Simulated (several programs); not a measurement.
**What each method gives for CaFI (Janus 2H monolayer)**

A free-standing Janus 2H monolayer of CaFI, relaxed with r2SCAN in the unnamed code, was computed with several methods. The sheet's in-plane cell has a = 3.883 Å, b = 3.883 Å (γ = 120.0°), and its outermost atoms lie 3.10 Å apart along the normal. Ca is surrounded by 3 F at 2.44 Å and 3 I at 3.10 Å; F is surrounded by 3 Ca at 2.44 Å and 1 I at 3.10 Å; I is surrounded by 3 Ca at 3.10 Å and 1 F at 3.10 Å. Note: simulated data, non-magnetic, for a generated structure that need not be the stable one.

```cif
data_structure
_symmetry_space_group_name_H-M 'P 1'
_symmetry_Int_Tables_number 1
_cell_length_a 3.8833
_cell_length_b 3.8833
_cell_length_c 30.5168
_cell_angle_alpha 90.000
_cell_angle_beta 90.000
_cell_angle_gamma 120.000
_cell_volume 398.53
loop_
_atom_site_label
_atom_site_type_symbol
_atom_site_fract_x
_atom_site_fract_y
_atom_site_fract_z
_atom_site_occupancy
Ca1 Ca 0.33333 0.66667 0.30762 1
F1 F 0.66667 0.33333 0.33944 1
I1 I 0.66667 0.33333 0.23770 1
```
Two periodic directions, a and b.

Gaps and times are for a single point on this cell. Times are rough, from shared hosts (Arm Neoverse V1; Arm Neoverse V2), and each method has its own mesh and cell size. PM6 (MOPAC), PM7 (MOPAC), GFN1-xTB (tblite), GFN2-xTB (tblite) treat a cluster of cells at its zone centre, which samples few k points: where these miss a band edge, the gap comes out too large for that reason alone. Gaps from k meshes are read at a limited set of points (mesh, symmetry points, PBE's band edges), so each method's own least gap may be somewhat smaller. xTB and the PM methods were fitted mostly to molecules, and can miss a solid's gap by electronvolts. Minimal bases can be far off for gaps. Times of the plane-wave rungs are withheld (a dash), since they come from other jobs, hosts and meshes; the meshes of hybrids and Hartree-Fock don't converge their gaps to the digits shown. GLLB-SC's gap includes the derivative discontinuity. d marks a direct gap, i an indirect one (no mark: not told apart), a dash a value that wasn't computed or didn't pass its checks.

| method | kind | gap (eV) | atoms computed | processor time |
| --- | --- | --- | --- | --- |
| PM6 (MOPAC) | semi-empirical | 5.36 | cluster | – |
| PM7 (MOPAC) | semi-empirical | 6.34 | cluster | – |
| GFN1-xTB (tblite) | tight binding | 2.06 | cluster | – |
| GFN2-xTB (tblite) | tight binding | 2.69 | cluster | – |
| light PBE (260 eV, its own mesh) | light plane-wave | 2.08 d | 3 | 5 s |
| PBE/single zeta (GPAW) | small basis | 2.41 d | 3 | – |
| PBE | semilocal | 2.13 d | 3 | – |
| LDA | semilocal | 1.99 d | 3 | – |
| r2SCAN | semilocal | 2.54 d | 3 | – |
| GLLB-SC (GPAW) | model potential | 4.53 | 3 | – |
| PBE+SOC | semilocal | 1.80 d | 3 | – |
| PBE0 | hybrid | 3.53 d | 3 | – |
| HSE06 | hybrid | 2.84 d | 3 | – |
| Hartree-Fock | exact exchange | 6.20 d | 3 | – |
| r2SCAN0 | hybrid | 3.77 d | 3 | – |

Against HSE06 (2.84 eV) the nearest gap at the points sampled is that of GFN2-xTB (tblite) (-0.15 eV) and the farthest that of PM7 (MOPAC) (+3.50 eV). HSE06 is only a yardstick of convenience, and nearness to it can be luck.

Only the rows marked +SOC include spin-orbit coupling.
